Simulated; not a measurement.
# Two runs on TiSb

The cell was built from the wurtzite type and relaxed in the same program, and has space group P6_3/mmc; it needn't be a known or the stable phase. The relaxation left the symmetry of that type.

First run: DFT, PBE, all-electron LAPW, scalar-relativistic.

Command: `dft run input.yaml --threads 1 --pin off --max-ram 3072MiB --backend cpu --events-out ev --progress --plain --runs-dir out` The run took about 140 s on 1 thread of a shared machine.

```yaml
crystal:
  lattice:
    - [4.7741292113, 0.0, 0.0]
    - [-2.3870646057, 4.1345171779, 0.0]
    - [0.0, 0.0, 5.4873555174]
  atoms:
    - { symbol: Ti, position: [0.3333333333, 0.6666666667, -0.0619994304] }
    - { symbol: Ti, position: [0.6666666667, 0.3333333333, 0.4380005696] }
    - { symbol: Sb, position: [0.3333333333, 0.6666666667, 0.4379994304] }
    - { symbol: Sb, position: [0.6666666667, 0.3333333333, 0.9379994304] }
kpoints:
  mp_grid: { grid: [10, 10, 6] }
  band_path:
    path:
      - [0.0, 0.0, 0.0]
      - [0.5, 0.0, 0.0]
      - [0.3333333333, 0.3333333333, 0.0]
      - [0.0, 0.0, 0.0]
      - [0.0, 0.0, 0.5]
      - [0.5, 0.0, 0.5]
      - [0.3333333333, 0.3333333333, 0.5]
      - [0.0, 0.0, 0.5]
      - [0.5, 0.0, 0.5]
    npoints: 14
scf:
  occupations: { method: fermi_dirac, width: 0.05 }
hamiltonian:
  xc: pbe
  pseudopotentials: { kind: all_electron, lapw: { basis_error: 0.0005 } }
output:
  forces: true
  stress: true
  eigenvalues: true
  populations: true
  dos: { projected: true, de: 0.2, e_range: [-14, 8] }
```

Result: converged; pressure 0.00 GPa; no gap on the k mesh; 8 SCF iterations.

No spin–orbit coupling, which matters for the heavy atoms here.

A second run of a changed input logged this at its end:

```
Error: inconsistent input (scf.n_extra_bands, scf.occupations.method): n_bands = 35 leaves no empty band above the 35 bands per channel that the deck's 70 electrons occupy, and the occupations search for the Fermi level (a smearing at a finite width, or tetrahedra): a level found among occupied bands alone can fill a metal as an insulator; raise scf.n_extra_bands until at least 36 bands are solved (omitted, it auto-derives to 45) (see scf.n_extra_bands in the input reference)
```

Question: What was wrong with the input?

Answer: Too few bands, by this change (others could give a like log):
```diff
@@ -24,5 +24,7 @@
     npoints: 14
 scf:
-  occupations: { method: fermi_dirac, width: 0.05 }
+  occupations: { method: fermi_dirac, width: 0.3 }
+  n_extra_bands: 0
+  max_iter: 100
 hamiltonian:
   xc: pbe
@@ -33,4 +35,3 @@
   eigenvalues: true
   populations: true
-  dos: { projected: true, de: 0.2, e_range: [-14, 8] }
```
